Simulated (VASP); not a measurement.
# Mg2Ge in VASP: relaxation of the atoms with PBE

Aim: the relaxation of the atoms of Mg2Ge with PBE.

All numbers are computed with VASP 6.6.1; they aren't measurements. Logs are shortened: lines on timing, memory, paths and dates and some standing lists are left out, and cuts for length are marked.

## Step 1: The structure

The cell holds a slab with vacuum, 9 atoms: a = 4.536 Å, b = 4.536 Å, c = 23.258 Å, α = 90.00°, β = 90.00°, γ = 120.00°.

The cell was built by a generator and needn't be a form met in nature.

## Step 2: Relaxation of the atoms, PBE

INCAR

```
SYSTEM = Mg2Ge
  ALGO = Normal
  DIPOL = 0.5 0.5 0.500
  EDIFF = 1E-6
  EDIFFG = -0.01
  ENCUT = 700
  GGA = PE
  IBRION = 2
  IDIPOL = 3
  ISIF = 2
  ISMEAR = 0
  KPAR = 2
  LASPH = .TRUE.
  LCHARG = .FALSE.
  LDIPOL = .TRUE.
  LREAL = .FALSE.
  LWAVE = .FALSE.
  NELM = 120
  NSW = 90
  PREC = Accurate
  SIGMA = 0.03
```

KPOINTS

```
k-points
0
G
  7 7 1
  0 0 0
```

POSCAR

```
Mg2Ge
1.0
    4.5357081700      0.0000000000      0.0000000000
   -2.2678540800      3.9280384800      0.0000000000
    0.0000000000      0.0000000000     23.2584724600
Mg Ge
6 3
Direct
    0.0000000000      0.0000000000      0.3009655900
    0.3333330000      0.6666670000      0.3805810900
    0.6666670000      0.3333330000      0.4601922500
    0.0000000000      0.0000000000      0.5398077500
    0.3333330000      0.6666670000      0.6194189100
    0.6666670000      0.3333330000      0.6990344100
    0.6666670000      0.3333330000      0.3407711800
    0.3333330000      0.6666670000      0.4999978400
    0.0000000000      0.0000000000      0.6592288200
```

Potentials or basis: VASP PAW PBE potentials, release 64 (Mg, Ge_d).

On the command line:

```console
$ cat potpaw_PBE.64/Mg/POTCAR potpaw_PBE.64/Ge_d/POTCAR > POTCAR
$ mpirun -np 2 vasp_std > vasp.out
```

OUTCAR:

```text
SYSTEM = Mg2Ge
   EDIFF = 1E-6
   EDIFFG = -0.01
   ENCUT = 700
   GGA = PE
   IBRION = 2
   ISIF = 2
   ISMEAR = 0
   LASPH = .TRUE.
   LREAL = .FALSE.
   NELM = 120
   NSW = 90
   PREC = Accurate

 ion  position               nearest neighbor table
   1  0.000  0.000  0.301-   7 2.78   7 2.78   7 2.78   2 3.21   2 3.21   2 3.21
   2  0.333  0.667  0.381-   8 2.78   7 2.78   7 2.78   7 2.78   3 3.21   3 3.21   3 3.21   1 3.21
                             1 3.21   1 3.21
   3  0.667  0.333  0.460-   8 2.78   8 2.78   8 2.78   7 2.78   2 3.21   2 3.21   2 3.21   4 3.21
                             4 3.21   4 3.21
   4  0.000  0.000  0.540-   9 2.78   8 2.78   8 2.78   8 2.78   5 3.21   5 3.21   5 3.21   3 3.21
                             3 3.21   3 3.21
   5  0.333  0.667  0.619-   8 2.78   9 2.78   9 2.78   9 2.78   4 3.21   4 3.21   4 3.21   6 3.21
                             6 3.21   6 3.21
   6  0.667  0.333  0.699-   9 2.78   9 2.78   9 2.78   5 3.21   5 3.21   5 3.21
   7  0.667  0.333  0.341-   1 2.78   1 2.78   1 2.78   3 2.78   2 2.78   2 2.78   2 2.78
   8  0.333  0.667  0.500-   2 2.78   3 2.78   3 2.78   3 2.78   5 2.78   4 2.78   4 2.78   4 2.78

   9  0.000  0.000  0.659-   6 2.78   6 2.78   6 2.78   4 2.78   5 2.78   5 2.78   5 2.78

  LATTYP: Found a hexagonal cell.
 ALAT       =     4.5357081700
 C/A-ratio  =     5.1278591100

  Lattice vectors:

 A1 = (   4.5357081700,   0.0000000000,   0.0000000000)
 A2 = (  -2.2678540800,   3.9280384800,   0.0000000000)
 A3 = (   0.0000000000,   0.0000000000,  23.2584724600)

Analysis of symmetry for initial positions (statically):
=====================================================================
 Subroutine PRICEL returns:
 Original cell was already a primitive cell.

 Routine SETGRP: Setting up the symmetry group for a
 hexagonal supercell.

 Subroutine GETGRP returns: Found 12 space group operations
 (whereof  6 operations were pure point group operations)
 out of a pool of 24 trial point group operations.

The static configuration has the point symmetry C_3v.
 The point group associated with its full space group is D_3d.

Analysis of symmetry for dynamics (positions and initial velocities):
=====================================================================
 Subroutine PRICEL returns:
 Original cell was already a primitive cell.

 Routine SETGRP: Setting up the symmetry group for a
 hexagonal supercell.

 Subroutine GETGRP returns: Found 12 space group operations
 (whereof  6 operations were pure point group operations)
 out of a pool of 24 trial point group operations.

The dynamic configuration has the point symmetry C_3v.
 The point group associated with its full space group is D_3d.

 Subroutine INISYM returns: Found 12 space group operations
 (whereof  6 operations are pure point group operations),
 and found     1 'primitive' translations

----------------------------------------------------------------------------------------

                                     Primitive cell

  volume of cell :     414.3831

  direct lattice vectors                    reciprocal lattice vectors
     4.535708170  0.000000000  0.000000000     0.220472738  0.127289995  0.000000000
    -2.267854080  3.928038480  0.000000000     0.000000000  0.254579991  0.000000000
     0.000000000  0.000000000 23.258472460     0.000000000  0.000000000  0.042995085

  length of vectors
     4.535708170  4.535708151 23.258472460     0.254579990  0.254579991  0.042995085

  position of ions in fractional coordinates (direct lattice)
     0.000000000  0.000000000  0.300965590
     0.333333000  0.666667000  0.380581090
     0.666667000  0.333333000  0.460192250
     0.000000000  0.000000000  0.539807750
     0.333333000  0.666667000  0.619418910
     0.666667000  0.333333000  0.699034410
     0.666667000  0.333333000  0.340771180
     0.333333000  0.666667000  0.499997840
     0.000000000  0.000000000  0.659228820

  ion indices of the primitive-cell ions
   primitive index   ion index
                 1           1
                 2           2
[... 31 lines left out ...]

 Found      8 irreducible k-points:

 Following reciprocal coordinates:
            Coordinates               Weight
  0.000000  0.000000  0.000000      1.000000
  0.142857  0.000000  0.000000      6.000000
  0.285714  0.000000  0.000000      6.000000
  0.428571  0.000000  0.000000      6.000000
  0.142857  0.142857  0.000000      6.000000
  0.285714  0.142857  0.000000     12.000000
  0.428571  0.142857  0.000000      6.000000
  0.285714  0.285714  0.000000      6.000000
   k-points           NKPTS =      8   k-points in BZ     NKDIM =      8   number of bands    NBANDS=     32
   number of dos      NEDOS =    301   number of ions     NIONS =      9
   total plane-waves  NPLWV = 336000
   dimension x,y,z NGX =    40 NGY =   40 NGZ =  210
   dimension x,y,z NGXF=    80 NGYF=   80 NGZF=  420
   ions per type =               6   3
   NGX,Y,Z   is equivalent  to a cutoff of  14.66, 14.66, 15.01 a.u.
   NGXF,Y,Z  is equivalent  to a cutoff of  29.32, 29.32, 30.02 a.u.
 SYSTEM =  Mg2Ge
   PREC   = accura    normal or accurate (medium, high low for compatibility)
   ISTART =      0    job   : 0-new  1-cont  2-samecut
   ICHARG =      2    charge: 1-file 2-atom 10-const
   ISPIN  =      1    spin polarized calculation?
   LNONCOLLINEAR =      F non collinear calculations
   LSORBIT =      F    spin-orbit coupling
   LASPH  =      T    aspherical Exc in radial PAW
   ENCUT  =  700.0 eV  51.45 Ry    7.17 a.u.   9.78  9.78 50.17*2*pi/ulx,y,z
   NELM   =    120;   NELMIN=  2; NELMDL= -5     # of ELM steps
   EDIFF  = 0.1E-05   stopping-criterion for ELM
   LREAL  =      F    real-space projection
   EDIFFG = -.1E-01   stopping-criterion for IOM
   NSW    =     90    number of steps for IOM
   IBRION =      2    ionic relax: 0-MD 1-quasi-New 2-CG
   NFREE  =      1    steps in history (QN), initial steepest desc. (CG)
   ISIF   =      2    stress and relaxation
   ISYM   =      2    0-nonsym 1-usesym 2-fastsym
   POTIM  = 0.5000    time-step for ionic-motion
   TEBEG  =    0.0;   TEEND  =   0.0 temperature during run
   PSTRESS=    0.0 pullay stress
   NELECT =      54.0000    total number of electrons
   NUPDOWN=      -1.0000    fix difference up-down
   EMIN   =  10.00;   EMAX   =-10.00  energy-range for DOS
   EFERMI =   0.00;   METHOD = LEGACY
   ISMEAR =     0;   SIGMA  =   0.03  broadening in eV -4-tet -1-fermi 0-gaus
   EFERMI_NEDOS =   21; number of points for ismear=-14 and -15
   IALGO  =     38    algorithm
   IMIX   =      4    mixing-type and parameters
     AMIX     =   0.40;   BMIX     =  1.00
     AMIX_MAG =   1.60;   BMIX_MAG =  1.00
  volume/ion in A,a.u.               =      46.04       310.71
  Fermi-wavevector in a.u.,A,eV,Ry     =   0.829989  1.568451  9.372794  0.688881
  Thomas-Fermi vector in A             =   1.942629
   LORBIT       =      0    0 simple, 1 ext, 2 COOP (PROOUT), +10 PAW based schemes
   GGA     = PE    functional components
   LHFCALC =     F    Hartree Fock is set to
   AEXX    =    0.0000 exact exchange contribution
   IVDW    =     0    specifies the selected vdW correction
   LEPSILON=     F    determine dielectric tensor
   LRPA    =     F    only Hartree local field effects (RPA)
 conjugate gradient relaxation of ions
 non-spin polarized calculation
 Gauss-broadening in eV      SIGMA  =   0.03
  energy-cutoff  :      700.00
  volume of cell :      414.38
 maximum number of plane-waves:     17445
 NGX is ok and might be reduce to    40
   NGX = 19   NGY = 19   NGZ =101

--------------------------------------- Ionic step        1  -------------------------------------------

 number of electron      53.9999997 magnetization

 Free energy of the ion-electron system (eV)
  ---------------------------------------------------
  ext. energy  EPLUGINS =         0.00000000
  ---------------------------------------------------
  free energy    TOTEN  =       -23.67210929 eV

  energy without entropy =      -23.67210929  energy(sigma->0) =      -23.67210929

------------------------ aborting loop because EDIFF is reached ----------------------------------------

  FORCE on cell =-STRESS in cart. coord.  units (eV):
  Direction    XX          YY          ZZ          XY          YZ          ZX
  --------------------------------------------------------------------------------------
  -------------------------------------------------------------------------------------
  Total       -1.9813655     -1.9813655     -0.8167730     -0.0000000      0.0000000      0.0000000
  in kB       -7.6607829     -7.6607828     -3.1579842     -0.0000000      0.0000000      0.0000000
  external PRESSURE =      -6.1598500 kB  Pullay stress =       0.0000000 kB
[... 110 lines left out ...]
  FREE ENERGIE OF THE ION-ELECTRON SYSTEM (eV)
  ---------------------------------------------------
  free  energy   TOTEN  =       -23.7928416989 eV

  energy  without entropy=      -23.7928416989  energy(sigma->0) =      -23.79284170

[... ionic steps 4 to 8 ...]

--------------------------------------- Ionic step        9  -------------------------------------------

 number of electron      54.0000000 magnetization

------------------------ aborting loop because EDIFF is reached ----------------------------------------
[... 81 lines left out ...]
--------------------------------------- Ionic step       11  -------------------------------------------

 number of electron      54.0000002 magnetization

 dipolmoment           0.000000      0.000000      0.000284 electrons x Angstroem

 Free energy of the ion-electron system (eV)
  ---------------------------------------------------
  ext. energy  EPLUGINS =         0.00000000
  ---------------------------------------------------
  free energy    TOTEN  =       -23.81102818 eV

  energy without entropy =      -23.81102818  energy(sigma->0) =      -23.81102818

 E-fermi :   0.1000     XC(G=0):  -4.9306

 val. band max:       -0.1085011074   @ k =   0.0000   0.0000   0.0000
 cond. band min:       0.4824686569   @ k =   0.4286   0.0000   0.0000
 fundamental gap:      0.5909697643
 Fermi energy:         0.0999538554

 k-point     1 :       0.0000    0.0000    0.0000
  band No.  band energies     occupation
      1     -23.7291      2.00000
      2     -23.7281      2.00000
      3     -23.7281      2.00000
      4     -23.7262      2.00000
      5     -23.7253      2.00000
      6     -23.7253      2.00000
[... 269 lines left out ...]
     31       2.3232      0.00000
     32       3.2943      0.00000

------------------------ aborting loop because EDIFF is reached ----------------------------------------

 vacuum level on the upper side and lower side of the slab       (xc-potential included)        -0.004        -0.007

  FORCE on cell =-STRESS in cart. coord.  units (eV):
  Direction    XX          YY          ZZ          XY          YZ          ZX
  --------------------------------------------------------------------------------------
  -------------------------------------------------------------------------------------
  Total       -1.0346955     -1.0346954     -0.0687516     -0.0000000      0.0000000     -0.0000000
  in kB       -4.0005629     -4.0005628     -0.2658221     -0.0000000      0.0000000     -0.0000000
  external PRESSURE =      -2.7556493 kB  Pullay stress =       0.0000000 kB
[... 24 lines left out ...]
  FREE ENERGIE OF THE ION-ELECTRON SYSTEM (eV)
  ---------------------------------------------------
  free  energy   TOTEN  =       -23.8110281803 eV

  energy  without entropy=      -23.8110281803  energy(sigma->0) =      -23.81102818

 reached required accuracy - stopping structural energy minimisation

 vacuum level on the upper side and lower side of the slab         3.199         3.196
```

Wall time 12 min (2 MPI ranks of Intel Xeon Platinum 8488C (Sapphire Rapids), shared host); peak memory 0.82 GiB.

What came out:

```
Free energy                  : -23.8110 eV
Energy gained by relaxing    : 15.4 meV/atom
Ionic steps                  : 11
Largest force after relaxing : 0.009 eV/Å
Band gap on the k mesh       : 0.59 eV, indirect (least direct gap 0.73 eV)
```

Forces in eV/Å, atoms in the order of the input:
```
Mg   0.000  0.000 -0.003
Mg   0.000  0.000  0.001
Mg   0.000  0.000 -0.002
Mg   0.000  0.000  0.002
Mg   0.000  0.000 -0.001
Mg   0.000  0.000  0.003
Ge   0.000  0.000  0.009
Ge   0.000  0.000  0.000
Ge   0.000  0.000 -0.009
```

Step by step:
| step | energy change (eV) | largest force (eV/Å) | pressure (GPa) |
| --- | --- | --- | --- |
| 1 | 0.0000 | 0.5415 | -0.62 |
| 2 | -0.0479 | 0.4387 | -0.60 |
| 3 | -0.1207 | 0.1632 | -0.53 |
| 4 | -0.1235 | 0.1873 | -0.50 |
| 5 | -0.1302 | 0.0988 | -0.48 |
| 6 | -0.1341 | 0.0638 | -0.43 |
| 7 | -0.1355 | 0.0399 | -0.42 |
| 8 | -0.1370 | 0.0388 | -0.37 |
| 9 | -0.1371 | 0.0467 | -0.36 |
| 10 | -0.1384 | 0.0285 | -0.32 |
| 11 | -0.1389 | 0.0092 | -0.28 |

Final structure:
```
Mg Ge
1.0
     4.53571    0.00000    0.00000
    -2.26785    3.92804    0.00000
     0.00000    0.00000   23.25847
Mg Ge
6 3
Direct
  0.00000 0.00000 0.30931
  0.33333 0.66667 0.38155
  0.66667 0.33333 0.45928
  0.00000 0.00000 0.54072
  0.33333 0.66667 0.61845
  0.66667 0.33333 0.69069
  0.66667 0.33333 0.33720
  0.33333 0.66667 0.50000
  0.00000 0.00000 0.66280
```

Levels at points of the mesh, in eV from the valence-band top:
| k point | band 25 | band 26 | band 27 | band 28 | band 29 | band 30 |
| --- | --- | --- | --- | --- | --- | --- |
| (0.00, 0.00, 0.00) | -0.27 | 0.00 | 0.00 | 0.73 | 1.29 | 1.48 |

A hybrid or GW would open this gap; PBE tends to underestimate it.
